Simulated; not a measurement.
All numbers below come from an electronic-structure code, DFT PBE, scalar-relativistic, plane waves, PAW. Several structures of Zn2As were relaxed, and the powder pattern of one of them was computed from 10° to 70° in 2θ (λ = 1.5406 Å; lines under 1 % are left out).

Cu Kα1 powder pattern (kinematic, no thermal factors).
```csv
2θ (°),relative intensity
22.64,74
27.82,100
32.23,11
39.75,33
46.23,87
52.06,15
54.81,43
57.47,2
62.57,17
67.44,13
```

Question: Which structure gives it?
A.

```
Zn As
1.0
     4.06686    0.00000    0.00000
    -2.03343    3.52201    0.00000
     0.00000    0.00000    8.19886
Zn As
4 2
Direct
  0.33333 0.66667 0.58872
  0.66667 0.33333 0.08872
  0.33333 0.66667 0.91128
  0.66667 0.33333 0.41128
  0.33333 0.66667 0.25000
  0.66667 0.33333 0.75000
```

B.

```
Zn As
1.0
     5.55026    0.00000    0.00000
     0.00000    5.55026    0.00000
     0.00000    0.00000    5.55026
Zn As
4 2
Cartesian
  1.3876 1.3876 1.3876
  4.1627 4.1627 1.3876
  4.1627 1.3876 4.1627
  1.3876 4.1627 4.1627
  0.0000 0.0000 0.0000
  2.7751 2.7751 2.7751
```

C.

```
Zn As
1.0
     4.04390    0.00000    0.00000
     0.00000    4.04390    0.00000
     0.00000    0.00000    6.68459
Zn As
4 2
Cartesian
  0.0000 0.0000 0.0000
  2.0220 2.0220 0.0000
  0.0000 2.0220 2.2374
  2.0220 0.0000 4.4472
  0.0000 2.0220 4.9142
  2.0220 0.0000 1.7704
```

Answer: B. Its strongest line, at 2θ = 27.82°, has d = λ/(2 sin θ) = 3.204 Å and is the (1 1 1) reflection of the conventional Pn-3m cell with a = 5.550 Å. The others have their strongest lines at 41.8° (A); 41.5° (C).

The cells needn't be stable.
